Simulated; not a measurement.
# 135Ba nuclear quadrupole resonance in Ba3MgTa2O9

Cell: a structure deposited in the COD whose atoms were relaxed with PBE, the cell held.

```cif
data_Ba3MgTa2O9
_symmetry_space_group_name_H-M 'P-3m1'
_symmetry_Int_Tables_number 164
_cell_length_a 5.7738
_cell_length_b 5.7738
_cell_length_c 7.0938
_cell_angle_alpha 90.000
_cell_angle_beta 90.000
_cell_angle_gamma 120.000
loop_
_atom_site_label
_atom_site_type_symbol
_atom_site_symmetry_multiplicity
_atom_site_Wyckoff_symbol
_atom_site_fract_x
_atom_site_fract_y
_atom_site_fract_z
Ba1 Ba 2 d 0.3333 0.6667 0.6636
Ba3 Ba 1 a 0.0000 0.0000 0.0000
Mg Mg 1 b 0.0000 0.0000 0.5000
Ta Ta 2 d 0.3333 0.6667 0.1774
O7 O 3 e 0.5000 0.0000 0.0000
O10 O 6 i 0.1711 0.3422 0.3257
```

One atom of each set is listed.

All values are calculated (DFT, r2SCAN, plane waves and PAW, scalar-relativistic, 500 eV cutoff, Γ-centred 5×5×4 k-points, Fermi–Dirac smearing 0.02 eV), not measured.

135Ba: I = 3/2, Q = 153.0 mb (year-2017 value). Static lattice, zero field.

Sites with a gradient: Ba1 (2 atoms; 12 O at 2.89–2.91 Å); Ba3 (1 atom; 12 O at 2.87–2.89 Å).

(1) The simulated spectrum has lines at 1.62, 2.18 MHz. Sort them into the sets that belong together, and say which site each set most likely comes from.

Results:

(1) For I = 3/2 there is one line, ν = (|C_Q|/2)(1 + η²/3)^½. Ba1: 1.62 MHz (|C_Q| = 3.23 MHz, η = 0.00). Ba3: 2.18 MHz (|C_Q| = 4.36 MHz, η = 0.00).

The sites follow from the calculation. An axis of threefold or higher order runs through Ba1 and Ba3, so V_zz lies along it and η is zero. Like point charges on the first shell alone (each adding as 1/d³) would give the same order.

The largest force is 0.3 eV/Å, so the atoms aren't at the calculated equilibrium and relaxing them would move these values. Without spin–orbit coupling (the program notes it for Ba) the gradients can shift by some per cent, and by up to a factor of two, as the program warns.

The run took 51 s of wall time (51 s of CPU time) and 1.1 GiB at its peak, on 1 thread of Arm Neoverse V2 (aarch64; 8 cores open to the job, memory cap 2.5 GiB, no GPU), a shared host with a load of 0.3 a core.
